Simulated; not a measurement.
**H started midway between two neighbours in monoclinic HfO2, 97 atoms, charge −1 (first site at 0.413, 0.345, 0.613 in fractions of the cell)**

All numbers come from an electronic-structure code (PAW, plane waves, no spin–orbit coupling) at the single k point (¼, ¼, ¼) without its symmetry partners. The atoms were relaxed with PBEsol in a fixed cell; other functionals are single points on those atoms unless said otherwise. The valence top and gap of the host come from its small cell on a dense mesh, with the band extrema sought between the mesh points, lined up by the mean potential, PBEsol gap 3.97 eV, HSE06 (atoms relaxed with HSE06) gap 5.67 eV. The charge correction uses an assumed dielectric constant of 18.

Relaxed structure:

```cif
data_structure
_symmetry_space_group_name_H-M 'P 1'
_symmetry_Int_Tables_number 1
_cell_length_a 10.1921
_cell_length_b 10.3531
_cell_length_c 10.5413
_cell_angle_alpha 90.000
_cell_angle_beta 99.608
_cell_angle_gamma 90.000
_cell_volume 1096.71
loop_
_atom_site_label
_atom_site_type_symbol
_atom_site_fract_x
_atom_site_fract_y
_atom_site_fract_z
_atom_site_occupancy
Hf1 Hf 0.13833 0.02044 0.10443 1
Hf2 Hf 0.14085 0.02370 0.60465 1
Hf3 Hf 0.14032 0.52007 0.10285 1
Hf4 Hf 0.14597 0.51956 0.60785 1
Hf5 Hf 0.63879 0.01952 0.10368 1
Hf6 Hf 0.63775 0.02291 0.60435 1
Hf7 Hf 0.63682 0.51980 0.10158 1
Hf8 Hf 0.63993 0.52001 0.60018 1
Hf9 Hf 0.36279 0.27238 0.14144 1
Hf10 Hf 0.36471 0.28349 0.65193 1
Hf11 Hf 0.36131 0.77046 0.14464 1
Hf12 Hf 0.36109 0.77129 0.64548 1
Hf13 Hf 0.86257 0.27115 0.14552 1
Hf14 Hf 0.86296 0.27160 0.64558 1
Hf15 Hf 0.86201 0.76920 0.14569 1
Hf16 Hf 0.86246 0.77098 0.64438 1
Hf17 Hf 0.36481 0.47612 0.39355 1
Hf18 Hf 0.35946 0.47809 0.88451 1
Hf19 Hf 0.36168 0.97930 0.39595 1
Hf20 Hf 0.36138 0.97808 0.89428 1
Hf21 Hf 0.86542 0.47858 0.39580 1
Hf22 Hf 0.86047 0.47703 0.89491 1
Hf23 Hf 0.86316 0.97805 0.39632 1
Hf24 Hf 0.85986 0.97725 0.89577 1
Hf25 Hf 0.14153 0.22859 0.35504 1
Hf26 Hf 0.13749 0.22637 0.85605 1
Hf27 Hf 0.14013 0.72723 0.35456 1
Hf28 Hf 0.13563 0.72910 0.85543 1
Hf29 Hf 0.63958 0.22891 0.35272 1
Hf30 Hf 0.63895 0.22557 0.85441 1
Hf31 Hf 0.63956 0.72916 0.35265 1
Hf32 Hf 0.63880 0.72679 0.85164 1
O1 O 0.03646 0.16745 0.17150 1
O2 O 0.03219 0.16376 0.67248 1
O3 O 0.03633 0.66669 0.17106 1
O4 O 0.03435 0.66711 0.67019 1
O5 O 0.53658 0.16698 0.16810 1
O6 O 0.53458 0.16691 0.67319 1
O7 O 0.53611 0.66853 0.16851 1
O8 O 0.53395 0.66423 0.66853 1
O9 O 0.46398 0.41899 0.07431 1
O10 O 0.48331 0.39804 0.55845 1
O11 O 0.46454 0.91720 0.07849 1
O12 O 0.46471 0.91783 0.57833 1
O13 O 0.96493 0.41787 0.07921 1
O14 O 0.96708 0.41776 0.57968 1
O15 O 0.96446 0.91646 0.07999 1
O16 O 0.96585 0.91768 0.57821 1
O17 O 0.46801 0.33485 0.31857 1
O18 O 0.46098 0.31796 0.83987 1
O19 O 0.46550 0.83318 0.32775 1
O20 O 0.46492 0.83017 0.82794 1
O21 O 0.96723 0.33189 0.32870 1
O22 O 0.95991 0.32690 0.83195 1
O23 O 0.96554 0.83058 0.32927 1
O24 O 0.96191 0.83153 0.82805 1
O25 O 0.03608 0.08244 0.42044 1
O26 O 0.03373 0.07810 0.92245 1
O27 O 0.03891 0.58160 0.42291 1
O28 O 0.03419 0.58066 0.92076 1
O29 O 0.53481 0.08392 0.42059 1
O30 O 0.53877 0.07523 0.91947 1
O31 O 0.53578 0.58392 0.41839 1
O32 O 0.53598 0.57882 0.91582 1
O33 O 0.22511 0.37793 0.23979 1
O34 O 0.20205 0.37137 0.74467 1
O35 O 0.22414 0.87839 0.23979 1
O36 O 0.22352 0.88084 0.73972 1
O37 O 0.72550 0.37883 0.23790 1
O38 O 0.72216 0.37814 0.73852 1
O39 O 0.72511 0.87850 0.23927 1
O40 O 0.72195 0.87784 0.73820 1
O41 O 0.27644 0.12678 0.00978 1
O42 O 0.27636 0.13259 0.51071 1
O43 O 0.27594 0.62836 0.00888 1
O44 O 0.28072 0.62885 0.50947 1
O45 O 0.77697 0.12782 0.01063 1
O46 O 0.77616 0.12877 0.51017 1
O47 O 0.77574 0.62752 0.00895 1
O48 O 0.77705 0.62885 0.50835 1
O49 O 0.27751 0.12090 0.25986 1
O50 O 0.27558 0.12073 0.76054 1
O51 O 0.27745 0.62040 0.25886 1
O52 O 0.26960 0.63050 0.76256 1
O53 O 0.77710 0.12075 0.26052 1
O54 O 0.77624 0.11887 0.75998 1
O55 O 0.77695 0.62035 0.25938 1
O56 O 0.77692 0.61991 0.75879 1
O57 O 0.22699 0.37419 0.49076 1
O58 O 0.22322 0.37008 0.99044 1
O59 O 0.22397 0.87093 0.48961 1
O60 O 0.22367 0.87056 0.98991 1
O61 O 0.72913 0.37059 0.48667 1
O62 O 0.72383 0.36948 0.98905 1
O63 O 0.72393 0.87096 0.48869 1
O64 O 0.72396 0.86825 0.98964 1
H1 H 0.37067 0.47039 0.69466 1
```

Chemical potentials μ are those of reference phases of the elements at zero temperature by the same functional (the usual solids, diamond for C, grey Sn, and the molecules H2, N2, O2, F2, Cl2, Br2 and S8).

```tsv
functional	E(defect) − E(host) − Σ nμ + q·E_VBM (eV)	monopole (eV)	alignment (eV)	formation energy at E_F = VBM (eV)	moment (μB)	wall time, shared host
PBEsol	4.06	0.11	-0.03	4.14	0 (no spin)	15 s on NVIDIA GB200 (relaxation)
HSE06 (atoms relaxed with HSE06)	5.40	0.11	-0.03	5.48	0 (no spin)	100 s on NVIDIA GB200 (relaxation)
```

HSE06 (atoms relaxed with HSE06) one-electron levels near the gap (the ten most localised at most), from the host's valence top, not corrected for the charge's images:

```csv
level (eV),spin,filling,atoms sharing it,element of the atom with most weight
-0.16,both,2.00,34.0,spread
-0.13,both,2.00,36.5,spread
1.22,both,2.00,5.2,H
5.92,both,0.00,59.7,spread
```

All elements are taken at their own reference at once; growth conditions shift these energies, within the limits that competing phases set.

One k point and a cell of this size can leave errors of several tenths of an eV in such numbers.

The added hydrogen is best described as a hydride ion. In the relaxed structure it sits close to hafnium and forms no hydroxyl-type bond to oxygen, and HSE06 places an occupied level of mainly hydrogen weight 1.22 eV above the valence top, low in the gap. This is the H 1s shell, stabilised by the electrostatic attraction of the surrounding Hf⁴⁺ cations. It lies above the O 2p band because hydride holds its electrons less tightly than oxide does. The extra charge therefore resides on the defect and not in the Hf 5d conduction states.

The HSE06 formation energy of 5.48 eV applies with the Fermi level at the valence top, the least favourable position in the gap for an acceptor-like charge state, and it falls as the Fermi level rises. The lower PBEsol value probably reflects, in large part, a higher valence-band reference. Whether hydride is preferred over a proton bound to oxygen, the usual donor form of hydrogen in oxides, can't be decided without the other charge states.
